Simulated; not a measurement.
An input:

```yaml
crystal:
  lattice:
    - [14.0, 0.0, 0.0]
    - [0.0, 14.4, 0.0]
    - [0.0, 0.0, 14.8]
  atoms:
    - { symbol: Nb, position: [0.5, 0.5, 0.5], spin: 7.0 }
  symmetry: { detect: false, time_reversal: true }
hamiltonian:
  xc: rpbe
  pseudopotentials:
    kind: paw
    paw:
      Nb: "pseudopotentials/Nb.paw"
basis:
  ecutwfc: 420
  fft_grid_basis: typed
kpoints:
  mp_grid: { grid: [1, 1, 1], shift: [0, 0, 0] }
magnetization:
  spin_polarized: true
scf:
  occupations: { method: fermi_dirac, width: 0.01 }
```

Output

```
Warning: where an SCF of this run starts from atoms to list the orders of its open shells, Nb (site 0, from 0) starts with 4.00 μB on its 4d shell and 1.00 μB on its 5s shell, in the place of the 7.00 μB that the deck gives it: its open shells can hold no more by Hund's first rule. To start from spheres of the given moment, type scf.initial_density.shell_occupations: []
Engine: dft, aarch64-unknown-linux-gnu
Pseudopotentials: kind: paw
Pseudopotential: Nb, paw, valence charge 13, recommended cutoff 420 eV (normal) 
Functional definition: RPBE
  parameter kappa = 0.804
  parameter beta = 0.06672455060314922
  exchange = rpbe_x(kappa = kappa, mu = beta*pi^2/3)
  correlation = pbe_c(beta = beta)
Crystal: 1 atoms, lattice volume = 2983.680 Å³
Basis set: ecut = 420 eV, 58327 PW (Γ)
Bands: 14, of which v1, the nominal top of the filled ones, is band 7 counted from 1 (6 counted from 0)
Symmetry: 1 space group operations
k-points: 1
Non-local potential: Nb, projectors of the file, l = 0: 3, l = 1: 2, l = 2: 2, l = 3: 1
PAW form: soft (Blöchl's): semilocal exchange-correlation on the pseudo side does not see the compensation charge
PAW frozen core: Nb, regenerated for the run's functional, and the local potential with it (the file was generated under x = pbe(κ = 0.804, μ = 0.2195149727645171), c = pbe(β = 0.06672455060314922))
PAW one-centre angular grid: Nb, 590 points (default); XC on 64 Gauss nodes
Initial density: superposition of atomic densities (neutral atoms: chi_scale 0, normalization atom)
Starting moments: Σ|m| = 7 μB on 1 of 1 site
Initial wavefunctions: pseudopotential atomic-orbital guess
Functional: x = rpbe, c = pbe(β = 0.06672455060314922)
iter 1 solved again at ethr=3.69e-4 eV; its pass at ethr=3.10e-3 eV (dr2=4.80e-2 eV) is discarded
SCF iter   1: F=—  HF=-4552.697782 eV  |F-HF|=—  |Δ(HF+E_count)|=         —  Δρ=6.84e-4 (↑6.84e-4 ↓4.14e-4)  dr2=5.20e-2  dr2_m=5.53e-3  M=5.000 μB ∫|m|=5.001 μB  β_m=0.30  ethr=3.69e-4  ⟨swp⟩=1.0  Hψ=230  notcnv=0
Mixer restart at iter 1: flushing history
spin=Collinear: Resta preconditioning applied to the charge; magnetization (m = ρ↑ − ρ↓) channel mixes plain (no charge-response kernel on spin).
SCF iter   2: F=—  HF=-4552.698012 eV  |F-HF|=—  |Δ(HF+E_count)|=   2.29e-4  Δρ=4.47e-4 (↑4.47e-4 ↓2.57e-4)  dr2=1.07e-2  dr2_m=3.01e-3  M=5.000 μB ∫|m|=5.001 μB  β_m=0.42  ethr=3.69e-4  ⟨swp⟩=2.5  Hψ=57  notcnv=0
SCF iter   3: F=—  HF=-4552.816609 eV  |F-HF|=—  |Δ(HF+E_count)|=         —  Δρ=2.81e-3 (↑2.81e-3 ↓1.18e-4)  dr2=7.60e-2  dr2_m=5.43e-2  M=5.000 μB ∫|m|=5.001 μB  β_m=1.00  ethr=8.22e-5  ⟨swp⟩=3.0  Hψ=62  notcnv=0  κ⁻¹=1.0e0(r=1)
SCF iter   4: F=—  HF=-4552.771356 eV  |F-HF|=—  |Δ(HF+E_count)|=   4.53e-2  Δρ=1.62e-4 (↑1.62e-4 ↓1.19e-4)  dr2=4.18e-4  dr2_m=4.10e-4  M=5.000 μB ∫|m|=5.001 μB  β_m=0.42  ethr=3.85e-4  ⟨swp⟩=2.5  Hψ=63  notcnv=0
...
Starting moments: Σ|m| = 7 μB on 1 of 1 site; this step starts from the density that it was given
Initial wavefunctions: those handed on with the density
iter 1 solved again at ethr=3.59e-6 eV; its pass at ethr=3.10e-3 eV (dr2=4.67e-4 eV) is discarded
SCF iter   1: F=—  HF=-4552.789575 eV  |F-HF|=—  |Δ(HF+E_count)|=         —  Δρ=8.23e-5 (↑8.23e-5 ↓5.15e-5)  dr2=4.48e-4  dr2_m=3.65e-5  M=5.000 μB ∫|m|=5.002 μB  β_m=0.65  ethr=3.59e-6  ⟨swp⟩=4.5  Hψ=182  notcnv=0
spin=Collinear: Resta preconditioning applied to the charge; magnetization (m = ρ↑ − ρ↓) channel mixes plain (no charge-response kernel on spin).
SCF iter   2: F=—  HF=-4552.789601 eV  |F-HF|=—  |Δ(HF+E_count)|=   2.66e-5  Δρ=4.73e-5 (↑4.73e-5 ↓1.61e-5)  dr2=9.42e-5  dr2_m=1.59e-5  M=5.000 μB ∫|m|=5.002 μB  β_m=0.42  ethr=3.44e-6  ⟨swp⟩=4.5  Hψ=68  notcnv=0
SCF iter   3: F=—  HF=-4552.789630 eV  |F-HF|=—  |Δ(HF+E_count)|=   2.87e-5  Δρ=2.94e-5 (↑2.94e-5 ↓1.21e-5)  dr2=1.68e-5  dr2_m=7.99e-6  M=5.000 μB ∫|m|=5.002 μB  β_m=0.71  ethr=7.25e-7  ⟨swp⟩=4.5  Hψ=64  notcnv=0
SCF iter   4: F=—  HF=-4552.789657 eV  |F-HF|=—  |Δ(HF+E_count)|=   2.67e-5  Δρ=1.72e-5 (↑1.72e-5 ↓3.02e-6)  dr2=4.57e-6  dr2_m=2.59e-6  M=5.000 μB ∫|m|=5.002 μB  β_m=0.85  ethr=1.29e-7  ⟨swp⟩=4.5  Hψ=67  notcnv=0
SCF iter   5: F=—  HF=-4552.789669 eV  |F-HF|=—  |Δ(HF+E_count)|=   1.27e-5  Δρ=6.01e-6 (↑6.01e-6 ↓1.16e-6)  dr2=6.49e-7  dr2_m=2.94e-7  M=5.000 μB ∫|m|=5.002 μB  β_m=0.93  ethr=3.51e-8  ⟨swp⟩=3.5  Hψ=57  notcnv=0
SCF iter   6: F=—  HF=-4552.789670 eV  |F-HF|=—  |Δ(HF+E_count)|=   1.15e-6  Δρ=3.29e-6 (↑3.29e-6 ↓4.95e-7)  dr2=2.96e-7  dr2_m=7.27e-8  M=5.000 μB ∫|m|=5.002 μB  β_m=0.78  ethr=4.99e-9  ⟨swp⟩=3.0  Hψ=62  notcnv=0
SCF iter   7: F=—  HF=-4552.789671 eV  |F-HF|=—  |Δ(HF+E_count)|=   2.22e-7  Δρ=1.12e-6 (↑1.12e-6 ↓1.03e-7)  dr2=2.53e-8  dr2_m=8.51e-9  M=5.000 μB ∫|m|=5.002 μB  β_m=0.75  ethr=2.27e-9  ⟨swp⟩=2.0  Hψ=50  notcnv=0
SCF iter   8: F=—  HF=-4552.789671 eV  |F-HF|=—  |Δ(HF+E_count)|=   1.86e-8  Δρ=2.78e-7 (↑2.78e-7 ↓2.64e-8)  dr2=9.43e-10  dr2_m=5.91e-10  M=5.000 μB ∫|m|=5.002 μB  β_m=0.87  ethr=1.95e-10  ⟨swp⟩=2.0  Hψ=51  notcnv=0
SCF iter   9: F=-4552.789671 eV  HF=-4552.789671 eV  |F-HF|=9.18e-10  |Δ(HF+E_count)|=   4.19e-9  Δρ=3.51e-7 (↑3.51e-7 ↓1.94e-8)  dr2=1.77e-9  dr2_m=8.81e-10  M=5.000 μB ∫|m|=5.002 μB  ethr=7.25e-12  ⟨swp⟩=3.5  Hψ=123  notcnv=0
SCF 2 converged in 9 iterations: F = -4552.789671 eV  dr2 = 1.77e-9
iteration 9: the least curvature of the free energy that was read at this close is 0.002 (0.162 in the run's own bands): near zero (its residual is 0.003), and the free energy falls along no way that was tried (none was if the reading's last walks met no value under 0.05)
The result is that of the SCF that stage 1 started: 0.017 eV lower in free energy than the state whose close was followed first; 16 iterations were spent on what was left
SCF converged after 9 iterations
Magnetization: 5.0000 μB (9.0000 up, 4.0000 down)
Absolute magnetization: 5.0024 μB (∫|ρ↑−ρ↓|, with the PAW one-centre terms)
Spin contamination: 0.0010 ħ² per cell (⟨S²⟩ above its minimum at these occupations)
Per-site moments (μB) at R_I (Å): [(4.999754742074174, 5.775)]
Free energy (F): -4552.789671 eV
Harris-Foulkes:  -4552.789671 eV  (|F-HF|=9.18e-10)
Internal energy: -4552.789595 eV  (E = F + TS)
E sigma→0 (E₀):  -4552.789633 eV
Entropy (-TS):   -0.000075 eV (-0.075 meV/atom)
Fermi energy:    -3.261170 eV
--- Per-component energies (eV) ---
  E_band       = -335.312531
  E_kinetic    = 392.467380
  E_local      = -2618.340042  (includes V_loc(G=0)·N_el)
  E_nonlocal   = 126.767461
  E_hartree    = 1040.083730
  E_xc         = -171.523714
  E_vxc        = -206.758211  (∫ρ·V_xc dr)
  E_paw        = -3082.539170  (= ΣΔE_a)
  E_vpaw       = -109.616656  (= ΣTr[D̂ρ^β])
  E_aug_tail   = 0.000008  (compensation charges beyond the density's cutoff)
  E_ewald      = -239.619320
  E_core_change = -0.085928  (= ΣΔE_core)
  E_smearing   = -0.000075  (= −TS)
  E_closure    = 0.000000  (closes the sum)
  Σ components = -4552.789671   (vs F -4552.789671, Δ=0.00e0)
--- Band table (eV) ---
  k-point 0 ↑: bands = ["-58.4549", "-34.9470", "-34.6154", "-34.6154", "-4.2338", "-3.7792", "-3.7792", "-3.3461", "-3.3460", "-3.1832", "-1.2085", "-1.1502", "-1.1465", "-0.1863"]
  k-point 0 ↓: bands = ["-56.5739", "-33.1540", "-32.2338", "-32.2337", "-1.9278", "-1.3962", "-0.8441", "-0.8441", "-0.5401", "-0.5393", "0.2230", "0.6377", "0.7100", "0.7668"]
```

Timing: the run behind this took 1.8 min (wall time) on 2 threads (processor not recorded). The program was a development build.
